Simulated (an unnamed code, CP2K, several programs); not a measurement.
Energy against volume for CdSiSb₂, ordered on the zincblende lattice (R3m) with 8 atoms a cell, at fixed shape and fractional coordinates, computed by several methods (PBE and r2SCAN, where shown, with plane waves in the unnamed code); the cell shown is that of r2SCAN. With free coordinates or axes held, a curve is too stiff, and on another method's shape its minimum isn't the method's own volume. It is trigonal, R3m (No. 160); a = 4.466 Å, c = 43.209 Å in the conventional setting, 31.10 Å³ an atom. Around Cd lie 4 Sb at 2.77–2.91 Å; around Cd lie 4 Sb at 2.77–2.78 Å; around Si lie 4 Sb at 2.54–2.66 Å; around Si lie 4 Sb at 2.59–2.72 Å; around Sb lie 4 Cd at 2.77 Å; around Sb lie 1 Si at 2.54 Å and 3 Cd at 2.78 Å; around Sb lie 4 Si at 2.59–2.66 Å; around Sb lie 3 Si at 2.72 Å and 1 Cd at 2.91 Å. Values at 0 K without nuclear motion; spin polarisation is off, and the phase may be a hypothetical one. Energies count from each curve's lowest point; fits are third-order Birch-Murnaghan.

```
CELL_PARAMETERS angstrom
2.23317 1.28932 14.40286
-2.23317 1.28932 14.40286
0.00000 -2.57864 14.40286
ATOMIC_POSITIONS crystal
Cd 0.00073 0.00073 0.00073
Cd 0.24668 0.24668 0.24668
Si 0.49733 0.49733 0.49733
Si 0.75505 0.75505 0.75505
Sb 0.31082 0.31082 0.31082
Sb 0.55612 0.55612 0.55612
Sb 0.81510 0.81510 0.81510
Sb 0.06817 0.06817 0.06817
```

**Question.** r2SCAN, on the shape of its own relaxed cell, gives
```
V (Å³/atom)  E (meV/atom)
     29.236         18.22
     30.169          4.27
     31.102          0.00
     32.035          3.82
     32.968         14.37
```
What equilibrium volume and bulk modulus follow?

**Answer.** V₀ = 31.10 Å³ an atom and B₀ = 46 GPa.

light PBE (260 eV, its own mesh), on the shape of the cell shown:

| V (Å³/atom) | E (meV/atom) |
| --- | --- |
| 28.614 | 57.46 |
| 29.858 | 27.05 |
| 31.102 | 0.94 |
| 32.346 | 0.00 |
| 33.591 | 9.09 |
| 34.835 | 13.71 |

The points scatter about a smooth fit, as a low cutoff and a light mesh can make them, so no fit is quoted.

PBE/SZV (CP2K), on the shape of the cell shown:
```tsv
V (Å³/atom)	E (meV/atom)
27.370	274.04
29.236	129.98
31.102	45.96
32.968	6.43
34.835	0.00
```
The lowest point is an end point, so the minimum isn't bracketed.

**Question.** PBE, on the shape of its own relaxed cell, gives
```
V (Å³/atom)  E (meV/atom)
     30.119         16.15
     31.080          3.75
     32.041          0.00
     33.002          3.45
     33.963         12.94
```
What equilibrium volume and bulk modulus follow?

**Answer.** V₀ = 32.03 Å³ an atom and B₀ = 40 GPa.

Wall-clock times with 8 atoms in the input, where recorded: PBE single point in the unnamed code (11 runs), 6 to 28 s each; r2SCAN single point in the unnamed code (5 runs), 59 to 70 s each. They ran on 2 threads of Arm Neoverse V1. The times give a sense of scale, and aren't a controlled comparison. The hosts were shared, and the unnamed code was a development build.
